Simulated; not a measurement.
Computed with DFT PBE, scalar-relativistic, plane waves, PAW. Settings: cutoff 420 eV, Γ-centred meshes spaced at most about 0.3 Å⁻¹, and about 0.25 Å⁻¹ or finer for metals (2π included), Gaussian smearing. No spin polarisation.

All energies are static (0 K, no zero-point motion).

Compare these two cells of TiSb2N3, each relaxed at this level.

A.

```xyz
6
Lattice="2.9203 1.6860 2.9167 -2.9203 1.6860 2.9167 0.0000 -3.3721 2.9167" Properties=species:S:1:pos:R:3 pbc="T T T"
Ti    0.0000    0.0000    0.0000
Sb    0.0000    0.0000    5.9916
Sb    0.0000    0.0000    2.7585
N     0.0000   -1.6860    1.4584
N     1.4602    0.8430    1.4584
N    -1.4602    0.8430    1.4584
```

B.

```xyz
6
Lattice="2.0866 -7.6721 0.0000 2.0866 7.6721 0.0000 0.0000 0.0000 2.9878" Properties=species:S:1:pos:R:3 pbc="T T T"
Ti    0.0000    0.0000    1.4939
Sb    2.0866   -2.1338    0.0000
Sb    2.0866    2.1338    0.0000
N     2.0866   -6.2104    0.0000
N     2.0866    0.0000    0.0000
N     2.0866    6.2104    0.0000
```

Problem. Which form is favoured at zero pressure, and by what margin per atom?

Solution. A is lower, by 7 meV/atom. A has space group R-3m (No. 166), 14.4 Å³/atom and no gap on its mesh; B has space group Cmmm (No. 65), 15.9 Å³/atom and no gap. Counting N atoms around Sb and Ti (those within 1.25 times the shortest such distance or 1.15 times the sum of covalent radii; a plus sign parts nearer from farther groups), A has Ti 6, Sb 3 and B has Ti 4+4, Sb 3. B holds Sb–Sb chains (shortest 2.99 Å); in A the shortest Sb–Sb distance is 3.23 Å, near bonding range too. Even the lower one lies +0.21 eV/atom against the reference forms of the elements (uncorrected), so neither is stable at this level. In A, around Ti lie 6 N at 2.23 Å and 2 Sb at 2.76 Å; Sb has 3 N at 2.13 Å and 1 Ti at 2.76 Å; N has 2 Sb at 2.13 Å and 2 Ti at 2.23 Å. In B, Ti has 4 N at 2.09 Å and 4 N at 2.57 Å; Sb has 3 N at 2.13–2.19 Å and 2 Sb at 2.99 Å; N on a site of symmetry m2m is surrounded by 2 Ti at 2.09 Å and 2 Sb at 2.19 Å; 1 more site not described. Both come from invented guesses.

For metals, differences of a few meV/atom aren't resolved. No dispersion correction is applied, so the spacing and binding between layers, chains or molecules are poorly described (Cmmm), and this can change margins and order among such cells. Spin–orbit coupling, which can matter for Sb, is left out. A magnetic state wasn't ruled out in cells without spin, among them R-3m, Cmmm. Cells relaxed within their symmetry can be saddle points.
